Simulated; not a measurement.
Level of theory: DFT PBE, scalar-relativistic, plane waves, PAW. Settings: cutoff 420 eV, Γ-centred meshes spaced at most about 0.3 Å⁻¹, and about 0.25 Å⁻¹ or finer for metals (2π included), Gaussian smearing. Spin is collinear in cells that carry moments; the others ran without spin or lost their moments.

These are static total energies at zero pressure.

Question: Order these relaxed structures of MoF by energy, lowest first, with the energy over the lowest of them.
1.
(parallel moments up to 0.6 μB)
```
Mo F
1.0
     0.00000    2.44300    2.44300
     2.44300    0.00000    2.44300
     2.44300    2.44300    0.00000
Mo F
1 1
Cartesian
  0.0000 0.0000 0.0000
  3.6645 3.6645 3.6645
```

2.
(no moments)
```
Mo F
1.0
     2.66482    0.00000    0.00000
    -1.33241    2.30780    0.00000
     0.00000    0.00000    4.03813
Mo F
1 1
Direct
  0.66667 0.33333 0.50000
  0.00000 0.00000 0.00000
```

3.
(parallel moments up to 1.6 μB)
```
Mo F
1.0
     0.00000    2.40636    2.40636
     2.40636    0.00000    2.40636
     2.40636    2.40636    0.00000
Mo F
1 1
Direct
  0.00000 0.00000 0.00000
  0.50000 0.50000 0.50000
```

Answer: 2 (0 meV/atom), 1 (673 meV/atom), 3 (959 meV/atom). Forms: cell 2 P-6m2; cell 1 zinc blende type, F-43m; cell 3 rock salt type, Fm-3m. Counting F atoms around Mo (those within 1.25 times the shortest such distance or 1.15 times the sum of covalent radii; the shortest distance is added where it is long for a bond): cell 2 has Mo 6 from 2.5 Å; cell 1 has Mo 4; cell 3 has Mo 6. All come from invented guesses.

In P-6m2 an odd number of electrons in the primitive cell allows no gap without spin; a larger cell or a magnetic state could open one. The magnetic state reached may not be the lowest. Cells relaxed within their symmetry can be saddle points. Some structure types and database cells were kept out of the candidates from the start, so a known form may be missing.
